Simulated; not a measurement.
Level of theory: DFT PBE, scalar-relativistic, plane waves, PAW. All cells share a 420 eV cutoff and Γ-centred k meshes spaced at most about 0.3 Å⁻¹ (about 0.25 or finer for metals, 2π included). Cells run with spin keep no moment; the others have no spin polarisation.

All energies are static (0 K, no zero-point motion).

Problem. Order these relaxed structures of TiAl5 by energy, lowest first, with the energy over the lowest of them.
A.

```
CELL_PARAMETERS angstrom
0.00000 3.67714 3.67714
3.67714 0.00000 3.67714
3.67714 3.67714 0.00000
ATOMIC_POSITIONS crystal
Ti 0.00000 0.00000 0.00000
Al 0.25000 0.25000 0.25000
Al 0.62510 0.62510 0.12471
Al 0.62510 0.12471 0.62510
Al 0.12471 0.62510 0.62510
Al 0.62510 0.62510 0.62510
```

B.

```
CELL_PARAMETERS angstrom
2.87254 0.00000 0.00000
-1.43627 2.48770 0.00000
0.00000 0.00000 13.96449
ATOMIC_POSITIONS crystal
Ti 0.66667 0.33333 0.00000
Al 0.00000 0.00000 0.83764
Al 0.66667 0.33333 0.67151
Al 0.00000 0.00000 0.50000
Al 0.66667 0.33333 0.32849
Al 0.00000 0.00000 0.16236
```

Solution. A (0 meV/atom), B (13 meV/atom). Forms: A F-43m; B P-6m2. Counting all near atoms (those within 1.25 times the shortest distance at each site; a plus sign parts nearer from farther groups; a slash parts the counts of unlike sites): A has Ti 16, Al 6+6/16; B has Ti 12, Al 12. Both come from invented guesses. Shaken at random and relaxed again, A came back. The lowest form computed isn't among them: it has space group I4/mmm (No. 139), 19.8 Å³/atom and lies 14 meV/atom below the best shown.

The k mesh leaves some 4 meV/atom of noise in the energy of each metallic cell. Cells without such a test can be saddle points. Some candidate types were left out of the draw beforehand, so a known form may be missing.
